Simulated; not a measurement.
**SiC: what a guessed cell relaxes into**

Where does this trial cell of SiC go when cell and atoms are let free?

Computed with an electronic-structure code (DFT PBE, scalar-relativistic, plane waves, PAW, unless a step's input says otherwise).

## (1) Starting point

Symmetry: Fm-3m, No. 225, cubic system. The conventional cell has a = 4.493 Å, b = 4.493 Å, c = 4.493 Å, α = 90.00°, β = 90.00°, γ = 90.00°. Si (site symmetry m-3m) is surrounded by 6 C at 2.25 Å. Around C (site symmetry m-3m) lie 6 Si at 2.25 Å.

As a file:

```xyz
2
Lattice="0.0000 2.2465 2.2465 2.2465 0.0000 2.2465 2.2465 2.2465 0.0000" Properties=species:S:1:pos:R:3 pbc="T T T"
Si    0.0000    0.0000    0.0000
C     2.2465    2.2465    2.2465
```

The cell is invented: species swapped into a database cell of WN (Fm-3m, No. 225), with Si on the W sites and C on the N sites. Lengths come from tabulated atomic sizes and are only a guess.

## (2) The guess as it stands, on a coarse mesh

File input.yaml:

```yaml
crystal:
  lattice:
    - [0.0, 2.24649281, 2.24649281]
    - [2.24649281, 0.0, 2.24649281]
    - [2.24649281, 2.24649281, 0.0]
  atoms:
    - { symbol: Si, position: [0.0, 0.0, 0.0] }
    - { symbol: C, position: [0.5, 0.5, 0.5] }
basis:
  ecutwfc: 420
kpoints:
  mp_grid: { grid: [6, 6, 6] }
hamiltonian:
  xc: pbe
scf:
  occupations: { method: gaussian, width: 0.1 }
  lower_state_search: "off"
output:
  forces: true
  stress: true
  eigenvalues: true
```

Run with:

```sh
$ dft run input.yaml --threads 1 --pin off --max-ram 2560MiB --backend cpu --events-out ev --progress --plain --runs-dir out
```

Output, shortened:

```text
Warning: RAYON_NUM_THREADS=1 ignored (pool sized by the plan → 1); use --threads N
[...]
Pseudopotentials: kind: paw
Pseudopotential: Si, paw, valence charge 4, recommended cutoff 420 eV (normal), Si.paw
Pseudopotential: C, paw, valence charge 4, recommended cutoff 420 eV (normal), C.paw
Functional definition: PBE
[...]
Crystal: 2 atoms, lattice volume = 22.675 Å³
Basis set: ecut = 420 eV, 459 PW (Γ), exchange–correlation on 48×48×48 points (8 copies of the dense FFT grid, shifted against one another)
Bands: 8, of which v1, the nominal top of the filled ones, is band 4 counted from 1 (3 counted from 0)
Symmetry: 48 space group operations
Space group: Fm-3m (ITA 225), of the structure as read, at distance tolerance 2.8e-5 Å
k-points: 16 of 216
[...]
SCF iter   1: F=—  HF=-884.756680 eV  |F-HF|=—  |Δ(HF+E_count)|=         —  Δρ=7.91e-3  dr2=1.98e-2  ethr=1.77e-3  ⟨swp⟩=5.0  Hψ=973  notcnv=0
[...]
SCF iter   6: F=-884.751374 eV  HF=-884.751374 eV  |F-HF|=1.42e-11  |Δ(HF+E_count)|=  2.68e-10  Δρ=2.47e-7  dr2=1.83e-11  ethr=3.45e-12  ⟨swp⟩=1.1  Hψ=383  notcnv=0
[...]
SCF converged after 6 iterations
Free energy (F): -884.751374 eV
[...]
E sigma→0 (E₀):  -884.748907 eV
Entropy (-TS):   -0.004935 eV (-2.467 meV/atom)
Fermi energy:    8.994903 eV
[...]
--- Forces (eV/Å), atoms counted from 1 ---
  atom   1  Si    -0.00000000     0.00000000     0.00000000
  atom   2  C      0.00000000    -0.00000000    -0.00000000
[...]
--- Stress (GPa, compression-positive) ---
      -34.532941       0.000000      -0.000000
        0.000000     -34.532941       0.000000
       -0.000000      -0.000000     -34.532941
  P = ⅓ Tr σ = -34.5329 GPa (-345.329 kbar)
--- Band table (eV; the first three rows and the last of 16) ---
  k-point 0: bands = ["-5.8683", "9.2601", "9.2601", "9.2601", "11.9583", "18.1277", "18.1277", "18.1277"]
[...]
```

Run time: 0.49 s. Hardware: 1 thread of AMD EPYC 7R43 (Zen 3), shared host; peak memory 0.32 GiB.

The probe gives pressure -34.5 GPa, largest force 0.00 eV/Å, gap on this mesh none (metal). A cheap, loose relaxation comes first.

## (3) Spin check on a coarse mesh

input.yaml: that of step 2 with these lines changed.

```diff
@@ -7,3 +7,3 @@
     - { symbol: Si, position: [0.0, 0.0, 0.0] }
-    - { symbol: C, position: [0.5, 0.5, 0.5] }
+    - { symbol: C, position: [0.5, 0.5, 0.5], spin: 1.0 }
 basis:
@@ -21 +21,4 @@
   eigenvalues: true
+  populations: true
+magnetization:
+  spin_polarized: true
```

Run with:

```sh
$ dft run input.yaml --threads 1 --pin off --max-ram 2560MiB --backend cpu --events-out ev --progress --plain --runs-dir out
```

Output, shortened:

```text
[...]
SCF converged after 16 iterations
Magnetization: -0.0000 μB (4.0000 up, 4.0000 down)
Absolute magnetization: 0.0000 μB (∫|ρ↑−ρ↓|, with the PAW one-centre terms)
Spin contamination: 0.0000 ħ² per cell (⟨S²⟩ above its minimum at these occupations)
Per-site moments (μB) at R_I (Å): [(-6.024326932148717e-7, 0.9266782841249999), (6.449424446583257e-7, 0.9266782841249999)]
Free energy (F): -884.751374 eV
[...]
E sigma→0 (E₀):  -884.748906 eV
Entropy (-TS):   -0.004935 eV (-2.467 meV/atom)
Fermi energy:    8.994902 eV
[...]
--- Forces (eV/Å), atoms counted from 1 ---
  atom   1  Si    -0.00000000    -0.00000000    -0.00000000
  atom   2  C      0.00000000    -0.00000000    -0.00000000
[...]
--- Stress (GPa, compression-positive) ---
      -34.532974       0.000000       0.000000
       -0.000000     -34.532974       0.000000
       -0.000000       0.000000     -34.532974
  P = ⅓ Tr σ = -34.5330 GPa (-345.330 kbar)
--- Band table (eV; the first three rows and the last of 32) ---
  k-point 0 ↑: bands = ["-5.8683", "9.2601", "9.2601", "9.2601", "11.9583", "18.1277", "18.1277", "18.1277", "18.6707"]
[...]
--- Löwdin populations: 2 sites ---
  site symbol       q [e]    m [muB]
     0     Si      3.1325    -0.0000
     1      C      4.7815     0.0000
  spilling = 0.010749 (of n_electrons = 8.000000)
```

Run time: 1.3 s. Hardware: 1 thread of AMD EPYC 7R43 (Zen 3), shared host; peak memory 0.31 GiB.

By site:

| atom | Löwdin electrons |
| --- | --- |
| Si1 | 3.13 |
| C2 | 4.78 |

The same cell is solved with trial moments on C. The largest site moment that stays is 0.00 μB and the cell's total 0.00 μB. The workflow keeps spin only above 0.25 μB on a site, so the next run goes without spin.

## (4) Coarse relaxation

input.yaml: that of step 3 with these lines changed.

```diff
@@ -7,3 +7,3 @@
     - { symbol: Si, position: [0.0, 0.0, 0.0] }
-    - { symbol: C, position: [0.5, 0.5, 0.5], spin: 1.0 }
+    - { symbol: C, position: [0.5, 0.5, 0.5] }
 basis:
@@ -21,4 +21,6 @@
   eigenvalues: true
-  populations: true
-magnetization:
-  spin_polarized: true
+relax:
+  adjacent_minimum: "off"
+  f_tol: 0.04
+  max_steps: 70
+  cell: { stress_tol: 0.4 }
```

Run with:

```sh
$ dft run input.yaml --threads 1 --pin off --max-ram 2560MiB --backend cpu --events-out ev --progress --plain --runs-dir out
```

Output:

```text
Warning: RAYON_NUM_THREADS=1 ignored (pool sized by the plan → 1); use --threads N
Engine: dft, x86_64-unknown-linux-gnu
Pseudopotentials: kind: paw
Pseudopotential: Si, paw, valence charge 4, recommended cutoff 420 eV (normal), Si.paw
Pseudopotential: C, paw, valence charge 4, recommended cutoff 420 eV (normal), C.paw
Functional definition: PBE
  parameter kappa = 0.804
  parameter beta = 0.06672455060314922
  exchange = pbe_x(kappa = kappa, mu = beta*pi^2/3)
  correlation = pbe_c(beta = beta)
Crystal: 2 atoms, lattice volume = 22.675 Å³
Basis set: ecut = 420 eV, 459 PW (Γ), exchange–correlation on 48×48×48 points (8 copies of the dense FFT grid, shifted against one another)
Bands: 8, of which v1, the nominal top of the filled ones, is band 4 counted from 1 (3 counted from 0)
Symmetry: 48 space group operations
Space group: Fm-3m (ITA 225), of the structure as read, at distance tolerance 2.8e-5 Å
k-points: 16 of 216
Non-local potential: Si, projectors of the file, l = 0: 2, l = 1: 2, l = 2: 2
Non-local potential: C, projectors of the file, l = 0: 2, l = 1: 2, l = 2: 1
PAW form: soft (Blöchl's): semilocal exchange-correlation on the pseudo side does not see the compensation charge
PAW one-centre angular grid: Si, 110 points (default); XC on 64 Gauss nodes
PAW one-centre angular grid: C, 110 points (default); XC on 64 Gauss nodes
Initial density: superposition of atomic densities (neutral atoms: chi_scale 0, normalization atom), corrected by the library's trained network
Initial wavefunctions: pseudopotential atomic-orbital guess
Functional: x = pbe(κ = 0.804, μ = 0.2195149727645171), c = pbe(β = 0.06672455060314922)
SCF iter   1: F=—  HF=-884.756680 eV  |F-HF|=—  |Δ(HF+E_count)|=         —  Δρ=7.91e-3  dr2=1.98e-2  ethr=1.77e-3  ⟨swp⟩=5.0  Hψ=973  notcnv=0
preconditioner: auto → none  [insulator: Δε(μ)=0.197 eV  Ē_g=11.822 eV  σ=0.100 eV  W_gap=0.82  n_scr=0 (ndim 8)  ℏωp=22.1 eV  f_vac=0.000  D(μ)=0.81/eV (n_scr^D=8)  ε∞_Penn≈4.5]
SCF iter   2: F=—  HF=-884.751781 eV  |F-HF|=—  |Δ(HF+E_count)|=   4.90e-3  Δρ=2.63e-3  dr2=2.08e-3  ethr=2.47e-4  ⟨swp⟩=1.0  Hψ=256  notcnv=0
SCF iter   3: F=—  HF=-884.751367 eV  |F-HF|=—  |Δ(HF+E_count)|=   4.14e-4  Δρ=3.22e-4  dr2=9.01e-6  ethr=2.60e-5  ⟨swp⟩=2.1  Hψ=169  notcnv=0
SCF iter   4: F=—  HF=-884.751374 eV  |F-HF|=—  |Δ(HF+E_count)|=   7.07e-6  Δρ=4.08e-5  dr2=5.15e-7  ethr=1.13e-7  ⟨swp⟩=2.2  Hψ=189  notcnv=0
iter 5 did not close the SCF: its close was put off for the readings that it lacked (scf_convergence_deferred on its scf_iter line)
SCF iter   5: F=-884.751374 eV  HF=-884.751374 eV  |F-HF|=1.68e-10  |Δ(HF+E_count)|=   1.24e-7  Δρ=1.70e-6  dr2=2.76e-10  ethr=6.44e-9  ⟨swp⟩=2.2  Hψ=175  notcnv=0
SCF iter   6: F=-884.751374 eV  HF=-884.751374 eV  |F-HF|=1.42e-11  |Δ(HF+E_count)|=  2.68e-10  Δρ=2.47e-7  dr2=1.83e-11  ethr=3.45e-12  ⟨swp⟩=1.1  Hψ=383  notcnv=0
SCF 1 converged in 6 iterations: F = -884.751374 eV  dr2 = 1.83e-11
relax step   1: F+E_penalty+E_count = -884.75137390 eV  Δ(F+E_penalty+E_count) = +0.000e0 eV  max|allowed force component| = 4.010e-30 eV/Å  Δτ_max = 0.0000 Å  P = -34.533 GPa  Ω = 22.675 Å³  (6 SCF iters, dr2 threshold 1.00e-7 eV, accepted)
Crystal: 2 atoms, lattice volume = 19.518 Å³
Basis set: ecut = 420 eV, 387 PW (Γ), exchange–correlation on 48×48×48 points (8 copies of the dense FFT grid, shifted against one another)
Initial density: handed on by an earlier stage of this run
Initial wavefunctions: those handed on with the density
SCF iter   1: F=—  HF=-885.468105 eV  |F-HF|=—  |Δ(HF+E_count)|=         —  Δρ=3.86e-2  dr2=3.65e-1  ethr=3.10e-3  ⟨swp⟩=4.9  Hψ=901  notcnv=0
preconditioner: auto → none  [insulator: Δε(μ)=0.366 eV  Ē_g=13.358 eV  σ=0.100 eV  W_gap=0.52  n_scr=0 (ndim 8)  ℏωp=23.8 eV  f_vac=0.000  D(μ)=1.07/eV (n_scr^D=14)  ε∞_Penn≈4.2]
SCF iter   2: F=—  HF=-885.398030 eV  |F-HF|=—  |Δ(HF+E_count)|=   7.01e-2  Δρ=1.94e-2  dr2=9.30e-2  ethr=3.10e-3  ⟨swp⟩=1.6  Hψ=268  notcnv=0
SCF iter   3: F=—  HF=-885.372948 eV  |F-HF|=—  |Δ(HF+E_count)|=   2.51e-2  Δρ=1.23e-3  dr2=2.84e-4  ethr=1.16e-3  ⟨swp⟩=2.7  Hψ=235  notcnv=0
SCF iter   4: F=—  HF=-885.372974 eV  |F-HF|=—  |Δ(HF+E_count)|=   2.60e-5  Δρ=2.06e-4  dr2=9.52e-6  ethr=3.55e-6  ⟨swp⟩=2.5  Hψ=196  notcnv=0
SCF iter   5: F=—  HF=-885.372971 eV  |F-HF|=—  |Δ(HF+E_count)|=   3.22e-6  Δρ=1.61e-5  dr2=1.91e-8  ethr=1.19e-7  ⟨swp⟩=2.1  Hψ=179  notcnv=0
SCF iter   6: F=-885.372971 eV  HF=-885.372971 eV  |F-HF|=1.70e-10  |Δ(HF+E_count)|=   3.13e-8  Δρ=1.89e-6  dr2=3.58e-10  ethr=2.39e-10  ⟨swp⟩=1.8  Hψ=416  notcnv=0
SCF 2 converged in 6 iterations: F = -885.372971 eV  dr2 = 3.58e-10
relax step   2: F+E_penalty+E_count = -885.37297085 eV  Δ(F+E_penalty+E_count) = -6.216e-1 eV  max|allowed force component| = 1.430e-30 eV/Å  Δτ_max = 0.0000 Å  P = -26.153 GPa  Ω = 19.518 Å³  energy of the carried Pulay correction = +4.562e-3 eV  (6 SCF iters, dr2 threshold 2.00e-7 eV, accepted)
Crystal: 2 atoms, lattice volume = 16.668 Å³
Basis set: ecut = 420 eV, 331 PW (Γ), exchange–correlation on 48×48×48 points (8 copies of the dense FFT grid, shifted against one another)
SCF iter   1: F=—  HF=-885.750466 eV  |F-HF|=—  |Δ(HF+E_count)|=         —  Δρ=3.94e-2  dr2=2.91e-1  ethr=3.10e-3  ⟨swp⟩=4.8  Hψ=912  notcnv=0
preconditioner: auto → none  [insulator: Δε(μ)=0.152 eV  Ē_g=15.085 eV  σ=0.100 eV  W_gap=0.67  n_scr=0 (ndim 8)  ℏωp=25.7 eV  f_vac=0.000  D(μ)=0.33/eV (n_scr^D=0)  ε∞_Penn≈3.9]
SCF iter   2: F=—  HF=-885.658835 eV  |F-HF|=—  |Δ(HF+E_count)|=   9.16e-2  Δρ=8.18e-3  dr2=7.77e-3  ethr=3.10e-3  ⟨swp⟩=2.4  Hψ=336  notcnv=0
SCF iter   3: F=—  HF=-885.656518 eV  |F-HF|=—  |Δ(HF+E_count)|=   2.32e-3  Δρ=2.68e-3  dr2=5.75e-4  ethr=9.72e-5  ⟨swp⟩=2.7  Hψ=191  notcnv=0
SCF iter   4: F=—  HF=-885.656598 eV  |F-HF|=—  |Δ(HF+E_count)|=   8.01e-5  Δρ=1.19e-4  dr2=1.04e-6  ethr=7.19e-6  ⟨swp⟩=2.0  Hψ=190  notcnv=0
SCF iter   5: F=—  HF=-885.656600 eV  |F-HF|=—  |Δ(HF+E_count)|=   1.97e-6  Δρ=2.20e-5  dr2=2.47e-8  ethr=2.50e-9  ⟨swp⟩=6.0  Hψ=736  notcnv=0
SCF iter   6: F=-885.656600 eV  HF=-885.656600 eV  |F-HF|=4.80e-11  |Δ(HF+E_count)|=   3.67e-8  Δρ=9.76e-7  dr2=7.30e-11  ethr=3.09e-10  ⟨swp⟩=1.4  Hψ=386  notcnv=0
SCF 3 converged in 6 iterations: F = -885.656600 eV  dr2 = 7.30e-11
relax step   3: F+E_penalty+E_count = -885.65659988 eV  Δ(F+E_penalty+E_count) = -2.836e-1 eV  max|allowed force component| = 1.528e-30 eV/Å  Δτ_max = 0.0000 Å  P = -0.172 GPa  Ω = 16.668 Å³  energy of the carried Pulay correction = +9.312e-3 eV  (6 SCF iters, dr2 threshold 2.00e-7 eV, accepted)
Basis set: ecut = 420 eV, 331 PW (Γ), exchange–correlation on 40×40×40 points (8 copies of the dense FFT grid, shifted against one another)
Initial wavefunctions: pseudopotential atomic-orbital guess (no wavefunctions were taken with the density)
iter 1 solved again at ethr=9.86e-8 eV; its pass at ethr=3.10e-3 eV (dr2=7.89e-6 eV) is discarded
SCF iter   1: F=—  HF=-885.654176 eV  |F-HF|=—  |Δ(HF+E_count)|=         —  Δρ=5.16e-4  dr2=5.95e-6  ethr=9.86e-8  ⟨swp⟩=2.8  Hψ=1309  notcnv=0
preconditioner: auto → none  [insulator: Δε(μ)=0.126 eV  Ē_g=14.984 eV  σ=0.100 eV  W_gap=0.58  n_scr=0 (ndim 8)  ℏωp=25.7 eV  f_vac=0.000  D(μ)=0.39/eV (n_scr^D=0)  ε∞_Penn≈3.9]
SCF iter   2: F=—  HF=-885.654180 eV  |F-HF|=—  |Δ(HF+E_count)|=   4.01e-6  Δρ=2.56e-4  dr2=1.30e-6  ethr=7.44e-8  ⟨swp⟩=2.0  Hψ=190  notcnv=0
SCF iter   3: F=—  HF=-885.654186 eV  |F-HF|=—  |Δ(HF+E_count)|=   5.68e-6  Δρ=5.94e-5  dr2=1.87e-7  ethr=1.63e-8  ⟨swp⟩=2.1  Hψ=193  notcnv=0
SCF iter   4: F=-885.654186 eV  HF=-885.654186 eV  |F-HF|=1.06e-9  |Δ(HF+E_count)|=   1.47e-7  Δρ=4.95e-6  dr2=1.02e-9  ethr=1.60e-11  ⟨swp⟩=3.2  Hψ=510  notcnv=0
SCF 4 converged in 4 iterations: F = -885.654186 eV  dr2 = 1.02e-9
relax step   4: F+E_penalty+E_count = -885.65418607 eV  Δ(F+E_penalty+E_count) = +2.414e-3 eV  max|allowed force component| = 1.956e-30 eV/Å  Δτ_max = 0.0000 Å  P = -0.477 GPa  Ω = 16.668 Å³  stress off target by 4.77e-1 GPa  SCF on the basis re-selected at this cell (its energy is not comparable with the rows above)  (4 SCF iters)
basis re-selected at this cell: Δ(F+E_penalty+E_count) = +2.414e-3 eV, ΔP = -0.305 GPa vs the last step (what re-selecting the basis moved, of the pressure what is left beyond the Pulay correction that the steps carried, after the strain that the cell walked since its last selection, with what the two solves' SCF thresholds leave and, on support functions, any second-order correction that the steps lacked; it is no measure of the basis error at this ecutwfc). The dense FFT grid was sized anew with the basis: this SCF ran on 20×20×20 points, the steps before it on 24×24×24, so part of this shift can come from that change (see relax.cell in the input reference). This SCF's stress stands 4.77e-1 GPa from its target on what of the cell is left free (relax.cell.stress_tol is 4.00e-1 GPa) and its largest allowed force component is 1.96e-30 eV/Å (relax.f_tol is 4.00e-2 eV/Å): not within both, so this SCF does not close the relaxation
Crystal: 2 atoms, lattice volume = 16.624 Å³
iter 1 solved again at ethr=9.48e-7 eV; its pass at ethr=3.10e-3 eV (dr2=7.58e-5 eV) is discarded
SCF iter   1: F=—  HF=-885.654326 eV  |F-HF|=—  |Δ(HF+E_count)|=         —  Δρ=6.41e-4  dr2=7.56e-5  ethr=9.48e-7  ⟨swp⟩=1.0  Hψ=964  notcnv=0
preconditioner: auto → none  [insulator: Δε(μ)=0.131 eV  Ē_g=15.017 eV  σ=0.100 eV  W_gap=0.59  n_scr=0 (ndim 8)  ℏωp=25.8 eV  f_vac=0.000  D(μ)=0.38/eV (n_scr^D=0)  ε∞_Penn≈3.9]
SCF iter   2: F=—  HF=-885.654296 eV  |F-HF|=—  |Δ(HF+E_count)|=   2.95e-5  Δρ=1.27e-4  dr2=1.93e-6  ethr=9.45e-7  ⟨swp⟩=2.2  Hψ=182  notcnv=0
SCF iter   3: F=-885.654296 eV  HF=-885.654296 eV  |F-HF|=2.28e-8  |Δ(HF+E_count)|=   6.22e-7  Δρ=4.37e-5  dr2=1.79e-7  ethr=2.50e-9  ⟨swp⟩=5.1  Hψ=677  notcnv=0
SCF 5 converged in 3 iterations: F = -885.654296 eV  dr2 = 1.79e-7
relax step   5: F+E_penalty+E_count = -885.65429582 eV  Δ(F+E_penalty+E_count) = -1.097e-4 eV  max|allowed force component| = 3.106e-30 eV/Å  Δτ_max = 0.0000 Å  P = +0.244 GPa  Ω = 16.624 Å³  energy of the carried Pulay correction = +7.729e-5 eV  (3 SCF iters, dr2 threshold 2.00e-7 eV, accepted)
iter 1 solved again at ethr=8.68e-9 eV; its pass at ethr=3.10e-3 eV (dr2=6.94e-7 eV) is discarded
SCF iter   1: F=—  HF=-885.654157 eV  |F-HF|=—  |Δ(HF+E_count)|=         —  Δρ=4.89e-5  dr2=1.91e-7  ethr=8.68e-9  ⟨swp⟩=3.1  Hψ=1357  notcnv=0
preconditioner: auto → none  [insulator: Δε(μ)=0.130 eV  Ē_g=15.015 eV  σ=0.100 eV  W_gap=0.59  n_scr=0 (ndim 8)  ℏωp=25.8 eV  f_vac=0.000  D(μ)=0.38/eV (n_scr^D=0)  ε∞_Penn≈3.9]
SCF iter   2: F=—  HF=-885.654151 eV  |F-HF|=—  |Δ(HF+E_count)|=   5.76e-6  Δρ=2.46e-5  dr2=4.96e-8  ethr=2.39e-9  ⟨swp⟩=1.0  Hψ=128  notcnv=0
SCF iter   3: F=—  HF=-885.654151 eV  |F-HF|=—  |Δ(HF+E_count)|=   4.63e-9  Δρ=3.00e-6  dr2=1.45e-9  ethr=6.20e-10  ⟨swp⟩=2.0  Hψ=190  notcnv=0
SCF iter   4: F=-885.654151 eV  HF=-885.654151 eV  |F-HF|=1.25e-11  |Δ(HF+E_count)|=  4.45e-10  Δρ=5.31e-7  dr2=1.68e-11  ethr=1.60e-11  ⟨swp⟩=4.2  Hψ=411  notcnv=0
SCF 6 converged in 4 iterations: F = -885.654151 eV  dr2 = 1.68e-11
relax step   6: F+E_penalty+E_count = -885.65415079 eV  Δ(F+E_penalty+E_count) = +1.450e-4 eV  max|allowed force component| = 3.731e-30 eV/Å  Δτ_max = 0.0000 Å  P = +0.242 GPa  Ω = 16.624 Å³  stress off target by 2.42e-1 GPa  SCF on the basis re-selected at this cell (its energy is not comparable with the rows above)  (4 SCF iters)
basis re-selected at this cell: Δ(F+E_penalty+E_count) = +1.450e-4 eV, ΔP = -0.002 GPa vs the last step (what re-selecting the basis moved, of the pressure what is left beyond the Pulay correction that the steps carried, after the strain that the cell walked since its last selection, with what the two solves' SCF thresholds leave and, on support functions, any second-order correction that the steps lacked; it is no measure of the basis error at this ecutwfc). This SCF's stress stands 2.42e-1 GPa from its target on what of the cell is left free (relax.cell.stress_tol is 4.00e-1 GPa) and its largest allowed force component is 3.73e-30 eV/Å (relax.f_tol is 4.00e-2 eV/Å): within both
SCF converged after 4 iterations
Free energy (F): -885.654151 eV
Harris-Foulkes:  -885.654151 eV  (|F-HF|=1.25e-11)
Internal energy: -885.652255 eV  (E = F + TS)
E sigma→0 (E₀):  -885.653203 eV
Entropy (-TS):   -0.001896 eV (-0.948 meV/atom)
Fermi energy:    14.074962 eV
--- Per-component energies (eV) ---
  E_band       = 54.968416
  E_kinetic    = 139.655079
  E_local      = -53.327194  (includes V_loc(G=0)·N_el)
  E_nonlocal   = 49.481595
  E_hartree    = 19.557464
  E_xc         = -106.527675
  E_vxc        = -110.956016  (∫ρ·V_xc dr)
  E_paw        = -611.781938  (= ΣΔE_a)
  E_vpaw       = -8.999974  (= ΣTr[D̂ρ^β])
  E_aug_tail   = 0.000012  (compensation charges beyond the density's cutoff)
  E_ewald      = -322.709599
  E_smearing   = -0.001896  (= −TS)
  E_closure    = -0.000000  (closes the sum)
  Σ components = -885.654151   (vs F -885.654151, Δ=0.00e0)
--- Forces (eV/Å), atoms counted from 1 ---
  atom   1  Si    -0.00000000     0.00000000     0.00000000
  atom   2  C      0.00000000    -0.00000000    -0.00000000
  max |Σ_I F_I| component: 7.00e-30 eV/Å
--- Stress (GPa, compression-positive) ---
        0.241580       0.000000      -0.000000
       -0.000000       0.241580      -0.000000
        0.000000      -0.000000       0.241580
  P = ⅓ Tr σ = 0.2416 GPa (2.416 kbar)
--- Band table (eV; the first three rows and the last of 16) ---
  k-point 0: bands = ["-4.3475", "14.1067", "14.1067", "14.1067", "21.5343", "23.0118", "23.0118", "23.0118"]
  k-point 1: bands = ["-3.6743", "11.0891", "13.7523", "13.7523", "21.2684", "22.7968", "22.7968", "23.7737"]
  k-point 2: bands = ["-1.6945", "6.1829", "13.2443", "13.2443", "20.2635", "20.2845", "20.2845", "24.2398"]
  k-point 15: bands = ["3.0512", "5.1618", "7.5347", "7.5667", "16.9280", "20.5594", "23.9922", "26.9661"]
--- Relaxed structure (4 steps of the walk, 4 accepted, 2 SCFs on fresh bases) ---
  F+E_penalty+E_count = -885.65415079 eV   max|allowed force component| = 3.731e-30 eV/Å   (the final SCF, on the basis selected at the relaxed cell)
  cell:  # Å, volume = 16.6236 Å³
    - [3.8215290246716924e-34, 2.025651691876662, 2.025651691876662]
    - [2.025651691876662, -1.5923037602798727e-34, 2.025651691876662]
    - [2.025651691876662, 2.025651691876662, -5.732293537007533e-35]
  atoms:
    - { symbol: Si, position: [-3.3934997087894345e-35, 5.17955218709975e-35, 3.750710204451421e-35] }
    - { symbol: C, position: [0.5, 0.5, 0.5] }
```

It took 2.1 s on 1 thread of AMD EPYC 7R43 (Zen 3), shared host; peak memory 0.33 GiB.

Step by step:

| step | E - E(step 1) (eV/cell) | largest force component (eV/Å) | pressure (GPa) | volume (Å³) |
| --- | --- | --- | --- | --- |
| 1 | 0.0000 | 0.0000 | -34.53 | 22.67 |
| 2 | -0.6216 | 0.0000 | -26.15 | 19.52 |
| 3 | -0.9052 | 0.0000 | -0.17 | 16.67 |
| 4 | -0.9028 | 0.0000 | -0.48 | 16.67 |
| 5 | -0.9029 | 0.0000 | 0.24 | 16.62 |
| 6 | -0.9028 | 0.0000 | 0.24 | 16.62 |

Step 1 is the start. Steps 4, 6 each repeat the geometry before them on a plane-wave basis chosen anew, so the energy can jump there without any move.

Lengths and angles in the start's conventional setting:

|  | before | after | change |
| --- | --- | --- | --- |
| a (Å) | 4.493 | 4.051 | -9.8 % |
| b (Å) | 4.493 | 4.051 | -9.8 % |
| c (Å) | 4.493 | 4.051 | -9.8 % |
| volume (Å³/atom) | 11.34 | 8.31 | -26.7 % |
| shortest distance (Å) | 2.246 | 2.026 | -9.8 % |
| space group (0.01 Å) | Fm-3m | Fm-3m | same |

Forces and stress were held to the start's 48 operations: a distortion of lower symmetry was not tested.

[end of part 1 of 2]
